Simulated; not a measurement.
## SrCd on several prototypes: a ranking of structure types by relaxed energy, step by step

Computed with the Python package of the program (0.2.0).

Interactive session:
```pycon
>>> import csv
>>> import warnings
>>> import dft as az
>>> import numpy as np
>>> import spglib
>>> CUTOFF_EV = 520
>>> K_SPACING = 0.26
>>> SMEARING = "cold"
>>> SMEARING_WIDTH = 0.1
>>> def wurtzite(a_site, b_site, a):
...     return (
...         az.Lattice.from_parameters(a, a, 1.633 * a, alpha=90, beta=90, gamma=120)
...         .space_group(186)
...         .atom(a_site, (1 / 3, 2 / 3, 0))
...         .atom(b_site, (1 / 3, 2 / 3, 0.375))
...     )
...
>>> def nias(first, second, a):
...     return (
...         az.Lattice.from_parameters(a, a, 1.6 * a, alpha=90, beta=90, gamma=120)
...         .space_group(194)
...         .atom(first, (0, 0, 0))
...         .atom(second, (1 / 3, 2 / 3, 0.25))
...     )
...
>>> def rocksalt(first, second, a):
...     return az.Crystal.rocksalt(first, second, a=a)
...
>>> def cscl(a_site, b_site, a):
...     return (
...         az.Lattice.cubic(a)
...         .space_group(221)
...         .atom(a_site, (0, 0, 0))
...         .atom(b_site, (0.5, 0.5, 0.5))
...     )
...
>>> def solve(name, crystal):
...     calc = crystal.calculation()
...     calc = calc.functional(az.Functional.LDA)
...     calc = calc.accuracy("low").mixing("msr1")
...     calc = calc.basis(CUTOFF_EV)
...     calc = calc.kpoints(spacing=K_SPACING).occupations(SMEARING, width=SMEARING_WIDTH)
...     calc = calc.stress()
...     calc = calc.band_table()
...     calc = calc.relax(force_tolerance=0.03, cell=True)
...     return calc.run(threads=1, backend="cpu")
...
>>> def pressure_gpa(outcome):
...     return float(np.trace(outcome.report["stress_gpa"]) / 3)
...
>>> def space_group(outcome):
...     sites = outcome.report["lattice"]["sites"]
...     kinds = sorted({site["symbol"] for site in sites})
...     cell = (outcome.lattice.cell_ang, [site["position_frac"] for site in sites], [kinds.index(site["symbol"]) for site in sites])
...     return spglib.get_spacegroup(cell, symprec=0.01)
...
>>> # a is a first guess in angstrom
>>> warnings.simplefilter("ignore")
>>> phases = {}
>>> phases["wurtzite"] = wurtzite("Sr", "Cd", 4.92)
>>> phases["NiAs"] = nias("Sr", "Cd", 4.6)
>>> phases["rocksalt"] = rocksalt("Sr", "Cd", 6.51)
>>> phases["CsCl"] = cscl("Sr", "Cd", 4.0)
>>> done = {}
>>> for name, crystal in phases.items():
...     try:
...         done[name] = solve(name, crystal)
...     except az.NonConvergedError as error:
...         print(name, "did not converge:", str(error)[:120])
...
>>> energy = {name: o.report["energy_sigma0_ev"] / len(o.lattice.sites) for name, o in done.items()}
>>> lowest = min(energy.values())
>>> rows = [(name, len(o.lattice.sites), 1000 * (energy[name] - lowest), pressure_gpa(o), space_group(o)) for name, o in done.items()]
>>> rows.sort(key=lambda row: row[2])
>>> with open("prototypes.csv", "w", newline="") as handle:
...     writer = csv.writer(handle)
...     writer.writerow(["phase", "atoms", "dE (meV/atom)", "P (GPa)", "space group"])
...     writer.writerows([round(v, 4) if isinstance(v, float) else v for v in row] for row in rows)
...
47
>>> print(open("prototypes.csv").read())
phase,atoms,dE (meV/atom),P (GPa),space group
CsCl,2,0.0,0.0036,Pm-3m (221)
rocksalt,2,215.8077,0.0032,Fm-3m (225)
NiAs,4,219.7989,0.0304,P6_3/mmc (194)
wurtzite,4,505.8579,0.016,P6_3/mmc (194)
```

These settings explore the input space; cutoff and mesh may be short of convergence. For the metals among these phases the mesh is modest: differences between phases can be off by up to 40 meV an atom. Pressure is positive in compression. The cells are built on prototypes, so most aren't the phase found in nature. Rows bear the name of their start, and a relaxation keeps or raises the symmetry. Differences under about 40 meV an atom lie within the error of mesh and functional. Run time: 4.5 min on 1 thread of Arm Neoverse V2 (shared host), peak memory 0.53 GiB.
